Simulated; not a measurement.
# Step by step: AgI, relaxation of cell and atoms

These are results of an electronic-structure code, DFT, PBE, PAW with the program's default frozen-core files, scalar-relativistic, not measurements.

Command: `dft run input.yaml --threads 1 --pin off --max-ram 2048MiB --backend cpu --events-out ev --progress --plain --runs-dir out` The run took 23 s on 1 thread of Arm Neoverse V2, with other jobs on the host, peak memory 0.37 GiB.

```yaml
crystal:
  lattice:
    - [0.0, 2.7999256588, 2.7999256588]
    - [2.7999256588, 0.0, 2.7999256588]
    - [2.7999256588, 2.7999256588, 0.0]
  atoms:
    - { symbol: Ag, position: [0.0, 0.0, 0.0] }
    - { symbol: I, position: [0.5, 0.5, 0.5] }
kpoints:
  mp_grid: { grid: [11, 11, 11] }
scf:
  occupations: { method: fermi_dirac, width: 0.08 }
hamiltonian:
  xc: pbe
  pseudopotentials: { kind: paw }
output:
  forces: true
  stress: true
relax:
  f_tol: 0.005
  max_steps: 80
  cell: {}
```

Spin–orbit coupling is left out, though it moves levels of the heavy atoms by tenths of an eV or more.

The cell is built from the rocksalt type as a first guess.

The cutoff is 420 eV; energies and pressures of the walk include the program's estimate of the Pulay term.

Each frame lists the cell vectors (Å), then Cartesian positions (Å); symmetry keeps all forces zero. Free energies count from the first step, -15103.1065 eV.

The walk took 9 evaluations in all; steps that aren't listed are left out.

Step 1: E = 0.0 meV, P = 21.28 GPa

```
cell 0.0000 2.7999 2.7999 2.7999 0.0000 2.7999 2.7999 2.7999 0.0000
Ag    0.0000    0.0000    0.0000
I     2.7999    2.7999    2.7999
```

Step 2:

```
cell 0.0000 2.9364 2.9364 2.9364 0.0000 2.9364 2.9364 2.9364 0.0000
Ag    0.0000    0.0000    0.0000
I     2.9364    2.9364    2.9364
```

Step 3: E = -685.9 meV, P = 2.34 GPa

```
cell 0.0000 3.0184 3.0184 3.0184 0.0000 3.0184 3.0184 3.0184 0.0000
Ag    0.0000    0.0000    0.0000
I     3.0184    3.0184    3.0184
```

Step 5: E = -705.6 meV, P = 0.01 GPa

```
cell 0.0000 3.0704 3.0704 3.0704 0.0000 3.0704 3.0704 3.0704 0.0000
Ag    0.0000    0.0000    0.0000
I     3.0704    3.0704    3.0704
```

Step 6: E = -712.3 meV, P = 0.30 GPa (the cell of the step before, solved again on a basis chosen afresh, hence the jump)

(1) Give the energy, pressure of step 2.

(2) How does the relaxation end?

Results:

(1) E = -561.1 meV, P = 7.26 GPa
```
Ag    0.0000    0.0000    0.0000
I     2.9364    2.9364    2.9364
```

(2) It converges, with a = 6.158 Å, b = 6.158 Å, c = 6.158 Å, α = 90.00°, β = 90.00°, γ = 90.00° (conventional cell, space group Fm-3m). The last solve (on a basis chosen afresh for the final cell, so its energy is not quite comparable) gives E = -712.8 meV, P = 0.00 GPa:
```
cell 0.0000 3.0789 3.0789 3.0789 0.0000 3.0789 3.0789 3.0789 0.0000
Ag    0.0000    0.0000    0.0000
I     3.0789    3.0789    3.0789
```
